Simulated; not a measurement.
# Calculated coordination and ⁹⁷Mo quadrupole coupling for SiMo₃ under strain

Cell: an entry of the Crystallography Open Database (COD), relaxed with PBE at fixed cell and then changed (z stretched by 3 %, ions relaxed).

```
Si Mo
1.0
     4.89300    0.00000    0.00000
     0.00000    4.89300    0.00000
     0.00000    0.00000    5.03979
Si Mo
2 6
Cartesian
  0.0000 0.0000 0.0000
  2.4465 2.4465 2.5199
  1.2247 0.0000 2.5199
  2.4465 3.6712 0.0000
  3.6683 0.0000 2.5199
  2.4465 1.2218 0.0000
  0.0000 2.4465 3.7798
  0.0000 2.4465 1.2599
```

Atom numbers follow the list; atoms alike are taken as one site, whose name carries the number of the first.

Computed with an electronic-structure code: DFT, PBE, plane waves and PAW, scalar-relativistic, 420 eV cutoff, Γ-centred 10×10×10 k-points, Fermi–Dirac smearing 0.05 eV.

Q(⁹⁷Mo) = 255.0 mb.

Q: Order the Mo environments from the weakest to the strongest quadrupole coupling.
A. Mo7: 10 Mo at 2.52–3.01 Å, 4 Si at 2.75 Å
B. Mo3: 10 Mo at 2.44–3.06 Å, 4 Si at 2.73–2.80 Å

A: A (12.9 MHz, η = 0.00), B (19.9 MHz, η = 0.77).

An axis of threefold or higher order runs through Mo7, so V_zz lies along it and η is zero.

With no gap above 0.1 eV, as in a metal, the gradients can converge slowly in k. Without spin–orbit coupling (the program notes it for Mo) the gradients can shift by some per cent, and by up to a factor of two, as the program warns.

The run behind this (8 atoms in its input) needed 47 s of wall time on one thread of Intel Xeon 6975P-C (Granite Rapids), with a peak memory of 0.98 GiB. The command was `dft run input.yaml --threads 1 --pin off --max-ram 3072MiB --backend cpu --events-out ev --progress --plain --runs-dir out`. The host was shared, so the time is rough. The program was a development build.
